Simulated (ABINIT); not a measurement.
CuO:

```
Cu O
1.0
     3.28802    0.00000    0.00000
    -1.64401    2.84751    0.00000
     0.00000    0.00000    5.38502
Cu O
2 2
Direct
  0.66667 0.33333 0.00000
  0.33333 0.66667 0.50000
  0.66667 0.33333 0.62520
  0.33333 0.66667 0.12520
```

Measurements of this composition are mostly on another form, of space group No. 15.

* Program: ABINIT 10.8.3 (patched build)
* Task: single point
* Functional: PBE
* Potentials or basis: JTH PAW PBE v2.0
* Cutoff: 707 eV
* k mesh: 9 × 9 × 5
* Occupations: fermi-dirac, width 0.05 eV
* Spin: no spin polarisation

On this cell: pressure -9.4 GPa; largest force 0.075 eV/Å; band gap on the k mesh none (metal or under the smearing width).

The same run follows on a disturbed copy (atoms moved at random, drawn with an rms of 0.05 Å):

```xyz
4
Lattice="3.2880 0.0000 0.0000 -1.6440 2.8475 0.0000 0.0000 0.0000 5.3850" Properties=species:S:1:pos:R:3 pbc="T T T"
Cu    1.6715    0.9738    0.0016
Cu   -0.0310    1.8811    2.6629
O     1.5967    0.9837    3.3903
O     0.0367    1.9185    0.7107
```

Q: What changes?

A: The energy (extrapolated to zero smearing) moves by +1.2 meV/atom; pressure -9.3 GPa; largest force 0.207 eV/Å; band gap on the k mesh none (metal or under the smearing width).

Forces in eV/Å, atoms in the order of the input:
```
Cu   0.006 -0.015 -0.138
Cu  -0.041  0.083  0.185
O    0.122 -0.089  0.077
O   -0.086  0.022 -0.123
```

Stress tensor (GPa, compression positive):
```
 -9.96  -0.52   0.01
 -0.52 -10.28  -0.13
  0.01  -0.13  -7.74
```

Caveats: the run has no spin polarisation; semilocal functionals often make such compounds metallic where correlation or magnetic order opens a gap, which also shifts bond lengths.

Of two timed runs behind this (PBE single point; inputs of 4 atoms), the shorter took 31 s of wall time and the longer 3.6 min, on 4 MPI ranks of Arm Neoverse V1. Launch command: `mpirun --bind-to none -np 4 abinit run.abi > log 2>&1`. The hosts were shared with other jobs.
